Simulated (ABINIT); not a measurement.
**BeBrF: single point with PBEsol**

The system is BeBrF.

```
Be Br F
1.0
     3.17765    0.00000    0.00000
    -1.58882    2.75193    0.00000
     0.00000    0.00000    5.19343
Be Br F
1 1 1
Direct
  0.00000 0.00000 0.84603
  0.66667 0.33333 0.57977
  0.33333 0.66667 0.00931
```

The cell was built by a generator and needn't be a form met in nature.

- Program: ABINIT 10.8.3 (patched build)
- Task: single point
- Functional: PBEsol
- Potentials or basis: PseudoDojo NC SR PBEsol v0.4 stringent
- Cutoff: 1442 eV
- k mesh: 8 × 8 × 4
- Occupations: fermi-dirac, width 0.05 eV
- Spin: no spin polarisation

| Item | Value |
| --- | --- |
| Pressure | -0.8 GPa |
| Largest force | 0.160 eV/Å |
| Band gap on the k mesh | 2.54 eV, indirect (least direct gap 2.55 eV) |
| Valence electrons inside the program's atomic spheres | Be 2.84; Br 14.28; F 6.99 |

Forces in eV/Å, atoms in the order of the input:
```
Be   0.000  0.000  0.036
Br   0.000  0.000  0.123
F    0.000  0.000 -0.160
```

Stress tensor (GPa, compression positive):
```
-1.04  0.00  0.00
 0.00 -1.04  0.00
 0.00  0.00 -0.31
```

Levels at points of the mesh, in eV from the valence-band top:
```csv
k point,band 11,band 12,band 13,band 14,band 15,band 16,band 17,band 18
"(0.00, 0.00, 0.00)",-4.42,-2.33,-0.01,-0.01,2.54,6.50,7.57,7.57
"(0.50, 0.00, 0.00)",-4.99,-4.28,-2.34,-1.35,4.71,6.12,7.04,7.99
"(0.50, 0.50, 0.00)",-4.99,-4.28,-2.34,-1.35,4.71,6.12,7.04,7.99
"(0.00, 0.00, 0.50)",-4.42,-3.61,0.00,0.00,4.04,6.73,7.48,7.48
"(0.50, 0.00, 0.50)",-4.96,-3.84,-2.22,-1.43,4.27,5.83,8.35,8.71
"(0.50, 0.50, 0.50)",-4.96,-3.84,-2.22,-1.43,4.27,5.83,8.35,8.71
```

Wall time 4.6 min on 1 thread of Arm Neoverse V2, on a shared host, peak memory 0.21 GiB.

Caveat: this functional lacks dispersion, which binds the layers, so the pressure and a relaxed spacing across them are unreliable. A k mesh can miss the band edges.
